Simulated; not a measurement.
Method: PBE, scalar-relativistic; no spin polarisation; PAW, 420 eV, Γ-centred 6×6×6 mesh, 0.05 eV Gaussian smearing; PAW files: the program's generated set soft_2.

A crystal of composition SrX2, relaxed at this level of theory, gives this pattern between 10° and 80°.

Cu Kα1 powder pattern (kinematic, no thermal factors).
```json
{"2θ (°)": "19.84", "relative intensity": "44"}
{"2θ (°)": "32.68", "relative intensity": "9"}
{"2θ (°)": "38.52", "relative intensity": "100"}
{"2θ (°)": "40.31", "relative intensity": "67"}
{"2θ (°)": "46.89", "relative intensity": "20"}
{"2θ (°)": "51.39", "relative intensity": "12"}
{"2θ (°)": "58.33", "relative intensity": "3"}
{"2θ (°)": "62.24", "relative intensity": "33"}
{"2θ (°)": "68.48", "relative intensity": "33"}
{"2θ (°)": "72.09", "relative intensity": "9"}
{"2θ (°)": "77.97", "relative intensity": "1"}
```

Question: Which lattice and cell does the pattern come from?

Answer: Cubic, space group Fd-3m (No. 227), a = 7.744 Å, b = 7.744 Å, c = 7.744 Å, α = 90.00°, β = 90.00°, γ = 90.00°. The line positions fix the lattice at most, not the space group, and lines under 1 % of the strongest aren't listed; this is the group of the computed cell.

The calculation on SrX2, where X is one element, gave:

```
Band gap                                              : zero (metallic)
Density of states at the Fermi level                  : about 1 states/(eV·atom)
Bader charges                                         : Sr 1.28; X -0.64 e
Formation energy from the elements (0 K, uncorrected) : -0.26 eV/atom
Bulk modulus (Birch–Murnaghan)                        : 148 GPa
Pressure derivative B0′                               : 4.8
```

Sites: Sr on 8a, X on 16d.

Question: Which element is X?
A. Re
B. Au
C. Ir
D. Pt

Answer: C. X is Ir, so the compound is SrIr2.

The compound is reported in the structure type of the start.

No spin–orbit coupling, a notable omission for heavy elements.

Run times: 8 of the runs behind this (PBE single point; inputs of 6 atoms) took 0.71 to 11 s of wall time each (median 0.9 s), on 4 threads of Intel Xeon 6975P-C (Granite Rapids). Launch command: `dft run input.yaml --threads 4 --pin off --max-ram 7168MiB --backend cpu --events-out ev --progress --plain --runs-dir out`. The hosts were shared with other jobs. The program was a development build.
